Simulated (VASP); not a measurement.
The system is VS2.

```xyz
3
Lattice="3.4642 0.0000 0.0000 -1.7321 3.0000 0.0000 0.0000 0.0000 5.5884" Properties=species:S:1:pos:R:3 pbc="T T T"
V     0.0000    0.0000    0.0000
S     0.0000    2.0000    1.4083
S     1.7321    1.0000    4.1801
```

The cell was built by a generator and isn't the measured one.

| Property | Result |
| --- | --- |
| Program | VASP 6.6.1 |
| Task | relaxation of cell and atoms |
| Functional | PBEsol |
| Potentials or basis | VASP PAW PBE potentials, release 64 (V_sv, S) |
| Cutoff | 600 eV |
| k mesh | 7 × 7 × 4 |
| Occupations | fermi-dirac, width 0.05 eV |
| Spin | collinear spin, ferromagnetic start |
| Starting moments | [2.0, 0.0, 0.0] μB |

At the start: pressure -12.1 GPa; volume 19.36 Å³/atom.

Q: Where does the relaxation end?

A: Over 11 steps the energy falls by 179.0 meV/atom and the volume is 16.06 Å³/atom (-17.0 %); space group P-3m1 (No. 164, to 0.05 Å); moment 0.10 μB per cell.

The path:
| step | energy change (eV) | largest force (eV/Å) | pressure (GPa) | volume (Å³) |
| --- | --- | --- | --- | --- |
| 1 | 0.0000 | 0.8725 | -12.09 | 58.08 |
| 2 | -0.1835 | 2.4009 | 12.91 | 46.62 |
| 3 | -0.3518 | 0.8479 | -0.09 | 50.83 |
| 4 | -0.4959 | 0.4558 | 0.20 | 49.16 |
| 5 | -0.5358 | 0.1126 | 0.77 | 47.99 |
| 6 | -0.5361 | 0.0666 | 0.90 | 47.84 |
| 7 | -0.5361 | 0.0870 | 0.88 | 47.90 |
| 8 | -0.5349 | 0.1511 | -1.26 | 48.63 |
| 9 | -0.5370 | 0.0066 | 0.03 | 48.18 |
| 10 | -0.5370 | 0.0071 | -0.01 | 48.19 |
| 11 | -0.5371 | 0.0200 | -0.01 | 48.19 |

Final structure:
```xyz
3
Lattice="3.1270 0.0000 0.0000 -1.5635 2.7081 0.0000 0.0000 0.0000 5.6906" Properties=species:S:1:pos:R:3 pbc="T T T"
V     0.0000    0.0000    0.0000
S     0.0000    1.8054    1.4658
S     1.5635    0.9027    4.2248
```

Caveat: the volume moved by over 15 % at a fixed basis, so the end points are rough; the PAW data sets were made with another functional, which shifts forces and pressure a little.

Cost: the PBEsol cell relaxation behind this (3 atoms in its input) needed 10 min (wall time) on one MPI rank of Intel Xeon Platinum 8488C (Sapphire Rapids). Launch command: `mpirun -np 1 vasp_std > vasp.out`. The host was shared with other jobs, which can slow a run.
